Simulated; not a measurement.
Space group P4/mmm (No. 123). a = 4.137 Å, b = 4.137 Å, c = 8.106 Å, α = 90.00°, β = 90.00°, γ = 90.00°
```csv
atom,site,symmetry,x,y,z
Si,4i,2mm.,0.0000,0.5000,0.8282
Ge,2g,4mm,0.0000,0.0000,0.6517
Ir,1c,4/mmm,0.5000,0.5000,0.0000
```

Equation of state of this Si$_{4}$Ge$_{2}$Ir structure (not necessarily the ground state), with shape and atoms relaxed at each volume where symmetry leaves them free. It has no gap at any of these volumes. Theory: DFT PBE, scalar-relativistic, plane waves, PAW.

Settings: cutoff 420 eV, Γ-centred mesh 8×8×4 on the computed 7-atom cell, Gaussian smearing of 0.10 eV; no spin polarisation.

| V (Å³/atom) | E − E(largest V) (meV/atom) | P (GPa) |
| --- | --- | --- |
| 17.441 | 60.03 | 15.12 |
| 18.035 | 13.10 | 10.33 |
| 18.630 | -17.50 | 6.27 |
| 19.225 | -34.29 | 2.85 |
| 19.819 | -39.45 | 0.00 |
| 20.414 | -34.98 | -2.31 |
| 21.008 | -23.11 | -4.01 |
| 21.801 | 0.00 | -4.62 |

Task: Fit a third-order Birch–Murnaghan equation, E = E0 + (9V0B0/16)·[(x − 1)³B0' + (x − 1)²(6 − 4x)] with x = (V0/V)^(2/3), to E(V).

Result: V0 = 19.83 Å³/atom, B0 = 81 GPa, B0' = 6.2.

Spin-orbit coupling is left out, which matters for the bands of heavy elements.

The slope of the tabulated pressures gives B = 85 GPa at V0, so the fit is only rough here.

The cell was found from a structure generator's guess, not taken from experiment.

Time and hardware: of two of the runs behind this (PBE cell relaxation; inputs of 7 atoms), the shorter took 2 min of wall time and the longer 2.2 min, on one thread of Intel Xeon Platinum 8259CL (Skylake/Cascade Lake). Launch command: `dft run input.yaml --threads 1 --pin off --max-ram 2560MiB --backend cpu --events-out ev --progress --plain --runs-dir out`. The hosts were shared, and the program was a development build.
